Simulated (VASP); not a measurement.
Input of a VASP 6.6.1 run:

POSCAR

```
TePb
1.0
    0.0000000000      3.2848036221      3.2848036221
    3.2848036221      0.0000000000      3.2848036221
    3.2848036221      3.2848036221      0.0000000000
Te Pb
1 1
Direct
    0.5000000000      0.5000000000      0.5000000000
    0.0000000000      0.0000000000      0.0000000000
```

Contents of INCAR.step1:

```
PREC     = Accurate       # precision mode
ENCUT    = 550            # plane-wave cutoff, eV
ISMEAR   = 0              # smearing method
SIGMA    = 0.05           # smearing width, eV
LREAL    = F              # projectors in reciprocal space
LASPH    = T              # aspherical terms in the spheres
NELM     = 120            # most SCF steps
NBANDS   = 17             # bands
GGA      = PE             # functional
ALGO     = Normal         # electronic algorithm
EDIFF    = 1E-5           # SCF threshold, eV
LWAVE    = T              # write WAVECAR
LCHARG   = F              # write CHGCAR
GGA_COMPAT= F
```

Contents of INCAR.step2:

```
PREC     = Accurate       # precision mode
ENCUT    = 550            # plane-wave cutoff, eV
EDIFF    = 1E-6           # SCF threshold, eV
ISMEAR   = 0              # smearing method
SIGMA    = 0.05           # smearing width, eV
LREAL    = F              # projectors in reciprocal space
LASPH    = T              # aspherical terms in the spheres
NELM     = 120            # most SCF steps
ALGO     = Normal         # electronic algorithm
ISIF     = 2              # what is computed and relaxed
LWAVE    = F              # write WAVECAR
LCHARG   = T              # write CHGCAR
METAGGA  = R2SCAN         # meta-GGA
LMIXTAU  = T            
LELF     = T              # ELF
LVHAR    = T            
NBANDS   = 17             # bands
ISTART   = 1            
GGA_COMPAT= F
```

The input KPOINTS:

```
Automatic mesh
0
Gamma
  6 6 6
```

Potentials or basis: VASP PAW PBE potentials, release 64 (Te, Pb_d).

Run with:

```bash
$ cat potpaw_PBE.64/Te/POTCAR potpaw_PBE.64/Pb_d/POTCAR > POTCAR
$ cp INCAR.step1 INCAR
$ mpirun -np 1 vasp_std > vasp.out
$ cp INCAR.step2 INCAR
$ mpirun -np 1 vasp_std > vasp.out
```

(1) Predict the band gap on the k mesh.

(2) Predict the pressure.

Answers

(1) 1.12 eV.

(2) -0.6 GPa.

Caveat: the PAW data sets were made with another functional, which shifts forces and pressure a little; spin-orbit coupling is left out, which moves the levels of the heavy elements.

**Measured values to compare with.**

A printed reference work, monograph reports, for a bulk crystal of TePb at 4.2 K: band gap 0.19 eV (direct).

A measured gap of TePb is 0.19 eV (direct; 4.2 K; a printed reference work, monograph); the calculated 1.12 eV misses it by +0.93 eV. Spin-orbit coupling on Pb, Te is left out. The value is that of r2SCAN on a finite k mesh, which can miss the band edges, without temperature or zero-point motion.

Run time: the r2SCAN single point behind this (2 atoms in its input) needed 90 s of wall time on one MPI rank of Intel Xeon 8481C. The host was shared with other jobs.
